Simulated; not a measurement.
# ZrS2: a single-point run

Aim: a sound single-point run of ZrS2. The structure is shown as the input types it. The cell is built on a prototype (CdCl2 type) and needn't be the phase found in nature.

Program: an electronic-structure code. Level of theory: density functional or hybrid calculation with the settings of its input, plane waves (as first typed). These are calculated values, not measurements.

3 further runs of the same task are left out: 1 for a known fault of the program, 2 that didn't finish.

## 1. The starting structure

Symmetry: R-3m, No. 166, trigonal system. Conventional cell: a = 3.679 Å, b = 3.679 Å, c = 17.968 Å, α = 90.00°, β = 90.00°, γ = 120.00°. Zr (site symmetry -3m) has 6 S at 2.57 Å as nearest neighbours. S (site symmetry 3m) has 3 Zr at 2.57 Å as nearest neighbours.

As a file:

```cif
data_structure
_symmetry_space_group_name_H-M 'R-3m:H'
_symmetry_Int_Tables_number 166
_cell_length_a 3.6789
_cell_length_b 3.6789
_cell_length_c 17.9681
_cell_angle_alpha 90.000
_cell_angle_beta 90.000
_cell_angle_gamma 120.000
_cell_volume 210.61
loop_
_atom_site_label
_atom_site_type_symbol
_atom_site_symmetry_multiplicity
_atom_site_Wyckoff_symbol
_atom_site_fract_x
_atom_site_fract_y
_atom_site_fract_z
_atom_site_occupancy
Zr1 Zr 3 a 0.00000 0.00000 0.00000 1
S1 S 6 c 0.33333 0.66667 0.91990 1
```

## 2. The run

input.yaml reads:

```yaml
crystal:
  lattice:
    - [1.8394582235, 1.0620117005, 5.9893517699]
    - [-1.8394582235, 1.0620117005, 5.9893517699]
    - [0.0, -2.124023401, 5.9893517699]
  atoms:
    - { symbol: Zr, position: [0.0, 0.0, 0.0] }
    - { symbol: S, position: [0.2532313292, 0.2532313292, 0.2532313292] }
    - { symbol: S, position: [0.7467686708, 0.7467686708, 0.7467686708] }
kpoints:
  mp_grid: { grid: [4, 4, 4] }
hamiltonian:
  xc: hse06
scf:
  occupations: { method: fixed }
  n_extra_bands: 4
  max_iter: 59
output:
  forces: true
  stress: true
  eigenvalues: true
basis:
  ecutwfc: 160
```

The run is started by

```bash
dft run input.yaml --threads 4 --pin off --max-ram 3686MiB --backend cpu --events-out ev --progress --plain --runs-dir out
```

**Question.** How will this run end, and is anything wrong with its input?

This run ends as converged, with warnings (cutoff below recommended, stress exchange threshold loose, stress scf threshold loose). Its log warns: «basis.ecutwfc = 160 eV is below the records' recommended 420 eV ...»

The suspect setting: basis.ecutwfc is 160. With so few plane waves the basis is incomplete by a wide margin. The potentials' recommended cutoff is 420 eV.

Run again and compare: delete basis.ecutwfc (the default then holds).

Timing: of two timed runs behind this (inputs of 3 atoms), the shorter needed 6.2 s of wall time and the longer 17 s, on 4 threads (processor not recorded). Of these: HSE06 single point, 17 s. The program was a development build.
